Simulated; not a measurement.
Level of theory: DFT PBE, scalar-relativistic, plane waves, PAW. All cells share a 420 eV cutoff and Γ-centred k meshes spaced at most about 0.3 Å⁻¹ (about 0.25 or finer for metals, 2π included). No spin polarisation.

Each guess is relaxed in cell and atoms at zero pressure, on a coarse mesh first where it starts far from rest and then on a converged one. The steps can't lower the symmetry of the start, but it can rise. Energies are static (0 K, no zero-point motion).

Two unrelaxed guesses for Ge₂Sb₂Te:

A.

```xyz
5
Lattice="4.1124 0.0000 0.0000 -2.0562 3.5614 0.0000 0.0000 0.0000 7.3694" Properties=species:S:1:pos:R:3 pbc="T T T"
Ge    2.0562    1.1871    5.9005
Ge    0.0000    2.3743    1.4689
Sb    2.0562    1.1871    2.6069
Sb    0.0000    2.3743    4.7626
Te    0.0000    0.0000    0.0000
```

B.

```xyz
5
Lattice="4.5881 0.0000 0.0000 -2.2940 3.9734 0.0000 0.0000 0.0000 8.0882" Properties=species:S:1:pos:R:3 pbc="T T T"
Ge    0.0000    2.6490    4.0441
Ge    2.2941    1.3245    4.0441
Sb    0.0000    2.6490    0.0000
Sb    2.2941    1.3245    0.0000
Te    0.0000    0.0000    4.0441
```

Question: Where do they end, and which end is lower?

Answer: A ends lower, by 66 meV/atom. A: P-3m1 at 21.6 Å³/atom → P-3m1 at 26.6 Å³/atom; B: P6/mmm at 29.5 Å³/atom → P6/mmm at 27.8 Å³/atom. Counting all near atoms (for each partner element, those within 1.25 times its shortest distance or 1.15 times the sum of covalent radii, where it is the nearest in units of that sum or under 1.3), the end of A has Ge 6, Sb 6, Te 6 and the end of B has Ge 8, Sb 5, Te 6. The end of B holds Sb–Sb nets (shortest 3.03 Å); in the end of A the shortest Sb–Sb distance is 3.17 Å, near bonding range too. End of A. Conventional cell: a = 4.101 Å, c = 9.128 Å. Ge is surrounded by 3 Sb at 2.90 Å and 3 Te at 3.00 Å; around Sb lie 3 Ge at 2.90 Å and 3 Sb at 3.17 Å; Te is surrounded by 6 Ge at 3.00 Å. End of B. Conventional cell: a = 5.240 Å, c = 5.854 Å. Around Ge lie 2 Sb at 2.93 Å, 3 Ge at 3.03 Å and 3 Te at 3.03 Å; Sb has 2 Ge at 2.93 Å and 3 Sb at 3.03 Å; around Te lie 6 Ge at 3.03 Å.

Ends held by symmetry can be saddle points. Neither end is the lowest form computed: that has space group Cmc2_1 (No. 36) and lies 53 meV/atom below the better end. Even the lowest of the cells shown lies +0.12 eV/atom against the elements. Spin–orbit coupling, which can matter for Sb and Te, is left out. Some structure types and database cells were kept out of the candidates from the start, so a known form may be missing.
